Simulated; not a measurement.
Method: DFT PBE, scalar-relativistic, plane waves, PAW. Settings: cutoff 420 eV, Γ-centred meshes spaced at most about 0.3 Å⁻¹ (2π included), Gaussian smearing. No spin polarisation in the final relaxations.

Temperature and zero-point effects are left out.

Compare these two cells of Be5ZnSe6, each relaxed at this level.

A. Space group P3m1 (No. 156), trigonal, a = 3.724 Å, c = 18.331 Å. Be on its first site has 4 Se at 2.24–2.27 Å; Be on its second site has 4 Se at 2.23–2.27 Å; around Be on its third site lie 4 Se at 2.24–2.27 Å; Zn is surrounded by 4 Se at 2.39–2.45 Å; Se on its first site has 4 Be at 2.24–2.27 Å; 7 more sites not described.

B. Space group P31m (No. 157), trigonal, a = 6.435 Å, c = 6.118 Å. Around Be on a site of symmetry m lie 4 Se at 2.25–2.27 Å; Be on a site of symmetry 3 has 4 Se at 2.22–2.27 Å; Zn has 4 Se at 2.45 Å; Se on a site of symmetry m is surrounded by 3 Be at 2.22–2.25 Å and 1 Zn at 2.45 Å; around Se on a site of symmetry 3m lie 3 Be at 2.27 Å and 1 Zn at 2.45 Å; 1 more site not described.

Task: Which would you expect to be lower, and how large is the difference?

Result: B is lower, by 11 meV/atom. A has Be and Zn ordered on zinc blende sites, space group P3m1 (No. 156), 18.3 Å³/atom and a gap of 2.13 eV on its mesh; B has Be and Zn ordered on wurtzite sites, space group P31m (No. 157), 18.3 Å³/atom and a gap of 2.97 eV. Both come from invented guesses.

Kohn–Sham gaps at this level usually fall short of measured ones. Cells relaxed within their symmetry can be saddle points.

The ordering with dispersed Zn is favoured modestly, and size mismatch is the probable reason. Cell A's short in-plane repeat puts Zn in complete cation planes, which the surrounding Be–Se framework holds in lateral compression; its Zn–Se distances spread over 2.39–2.45 Å. In B, Zn is diluted among Be in every other cation layer, the layers between holding only Be, and all four bonds reach 2.45 Å, close to the natural Zn–Se length. As the volumes per atom are equal, the relief seems to come from local displacements and bond bending rather than overall expansion.

The result is therefore no evidence that wurtzite stacking is intrinsically preferred: both BeSe and ZnSe favour zinc blende, and stacking and cation order change together here. A zinc blende arrangement with equally dispersed Zn could well reverse the order. The wider gap of B has similarly mixed origins, probably involving both the different stacking and the loss of continuous Zn planes, whose s-derived conduction states can lower the band edge. Neither cell is tested against separation into BeSe and ZnSe.

Run times: of two of the runs behind this (PBE cell relaxation; inputs of 12 atoms), the shorter needed 2 min of wall time and the longer 3 min, on one thread of Arm Neoverse V2. Launch command: `dft run input.yaml --threads 1 --pin off --max-ram 2560MiB --backend cpu --events-out ev --progress --plain --runs-dir out`. The hosts were shared, so the times are rough. The program was a development build.
